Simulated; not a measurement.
The calculation used DFT PBE, scalar-relativistic, plane waves, PAW. All cells share a 420 eV cutoff and Γ-centred k meshes spaced at most about 0.3 Å⁻¹ (about 0.25 or finer for metals, 2π included). No spin polarisation.

Each guess is relaxed in cell and atoms at zero pressure, on a coarse mesh first where it starts far from rest and then on a converged one. The steps can't lower the symmetry of the start, but it can rise. Energies are static (0 K, no zero-point motion).

Two unrelaxed guesses for NbSnTe4:

A.

```
CELL_PARAMETERS angstrom
3.71020 0.00000 0.00000
0.00000 3.71020 0.00000
0.00000 0.00000 14.23291
ATOMIC_POSITIONS crystal
Nb 0.50000 0.50000 0.50000
Sn 0.00000 0.00000 0.00000
Te 0.50000 0.50000 0.18097
Te 0.00000 0.00000 0.65245
Te 0.00000 0.00000 0.34755
Te 0.50000 0.50000 0.81903
```

B.

```
CELL_PARAMETERS angstrom
4.34947 0.00000 0.00000
-2.17474 3.76675 0.00000
0.00000 0.00000 9.18944
ATOMIC_POSITIONS crystal
Nb 0.00000 0.00000 0.50000
Sn 0.00000 0.00000 0.00000
Te 0.33333 0.66667 0.74380
Te 0.33333 0.66667 0.25620
Te 0.66667 0.33333 0.74380
Te 0.66667 0.33333 0.25620
```

Question: Where do they end, and which end is lower?

Answer: A ends lower, by 0.55 eV/atom. A: P4/mmm at 32.7 Å³/atom → P4/mmm at 29.7 Å³/atom; B: P6/mmm at 25.1 Å³/atom → P6/mmm at 26.9 Å³/atom. Counting Te atoms around Nb and Sn (those within 1.25 times the shortest such distance or 1.15 times the sum of covalent radii, 1.27 where that leaves under three; the shortest distance is added where it exceeds 1.18 times the sum of covalent radii), the end of A has Nb 8, Sn 8 from 3.4 Å and the end of B has Nb 12, Sn 12 from 3.6 Å. The end of B holds Te–Te nets (shortest 2.96 Å); in the end of A the shortest Te–Te distance is 3.37 Å, near bonding range too. End of A. Conventional cell: a = 3.373 Å, c = 15.679 Å. Nb is surrounded by 8 Te at 2.94 Å and 4 Nb at 3.37 Å; around Sn lie 4 Sn at 3.37 Å and 8 Te at 3.38 Å; Te on its first site has 4 Te at 3.37 Å and 4 Sn at 3.38 Å; 1 more site not described. End of B. Conventional cell: a = 5.415 Å, c = 6.367 Å. Nb has 2 Sn at 3.18 Å and 12 Te at 3.46 Å; Sn is surrounded by 2 Nb at 3.18 Å and 12 Te at 3.56 Å; Te is surrounded by 4 Te at 2.96–3.13 Å, 1 Te at 3.40 Å, 3 Nb at 3.46 Å and 3 Sn at 3.56 Å.

Ends held by symmetry can be saddle points. No dispersion correction is applied, so the spacing and binding between layers, chains or molecules are poorly described (P4/mmm), and this can change margins and order among such cells. These runs have no spin–orbit coupling, which can matter for Te.
